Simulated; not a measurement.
Computed with an electronic-structure code, DFT PBE, scalar-relativistic, plane waves, PAW. All cells share a 420 eV cutoff and Γ-centred k meshes spaced at most about 0.3 Å⁻¹ (about 0.25 or finer for metals, 2π included). No spin polarisation in the final relaxations.

Temperature and zero-point effects are left out.

Compare these two cells of NiGe, each relaxed at this level.

A. Space group Fm-3m (No. 225), cubic, a = 4.904 Å. Around Ni lie 6 Ge at 2.45 Å; around Ge lie 6 Ni at 2.45 Å.

B. Space group P-6m2 (No. 187), hexagonal, a = 3.575 Å, c = 2.633 Å. Around Ni lie 6 Ge at 2.45 Å and 2 Ni at 2.63 Å; around Ge lie 6 Ni at 2.45 Å and 2 Ge at 2.63 Å.

**Question.** Which is lower in energy, and by how much?

**Answer.** B is lower, by 223 meV/atom. A has the rock salt type, space group Fm-3m (No. 225), 14.7 Å³/atom and no gap on its mesh; B has space group P-6m2 (No. 187), 14.6 Å³/atom and no gap. B holds Ge–Ge chains (shortest 2.63 Å); in A the shortest Ge–Ge distance is 3.47 Å. Both come from invented guesses. The part of the Crystallography Open Database at hand lists NiGe in space group No. 62, which no cell shown has.

Trial moments died out on the coarse mesh in Fm-3m and P-6m2; another magnetic start might hold. Cells relaxed within their symmetry can be saddle points.

B lies well below A, by 223 meV/atom, although the two cells have the same shortest Ni–Ge distance, 2.45 Å, and almost the same volume per atom. Neither denser packing nor shorter Ni–Ge bonds therefore offers an obvious explanation. What sets B apart is its contacts between like atoms, Ni–Ni and Ge–Ge, both at 2.63 Å. These are somewhat long for full bonds, but probably still add metallic and covalent bonding that rock salt largely forgoes.

Rock salt keeps like atoms apart, which pays off when charge transfer is large. Nickel and germanium are close in electronegativity, so the electrostatic gain should be small, and the absence of a gap in both cells fits this picture. The energy difference alone can't separate the Ni–Ni and Ge–Ge contributions from the effect of the changed arrangement of Ge around Ni.

The known MnP-type structure of NiGe, a distorted NiAs arrangement, also has short Ni–Ni contacts. The result ranks two hypothetical structures and doesn't establish that B is stable against that phase or the elements.

Wall time of the runs with 2 atoms in the input, where recorded: PBE single point (2 runs), 2.7 to 6.7 s each; PBE cell relaxation (2 runs), 34 s to 2 min each. They ran on one thread of Arm Neoverse V1. Launch command: `dft run input.yaml --threads 1 --pin off --max-ram 2560MiB --backend cpu --events-out ev --progress --plain --runs-dir out`. This isn't a like-for-like benchmark. The hosts were shared, and the program was a development build.
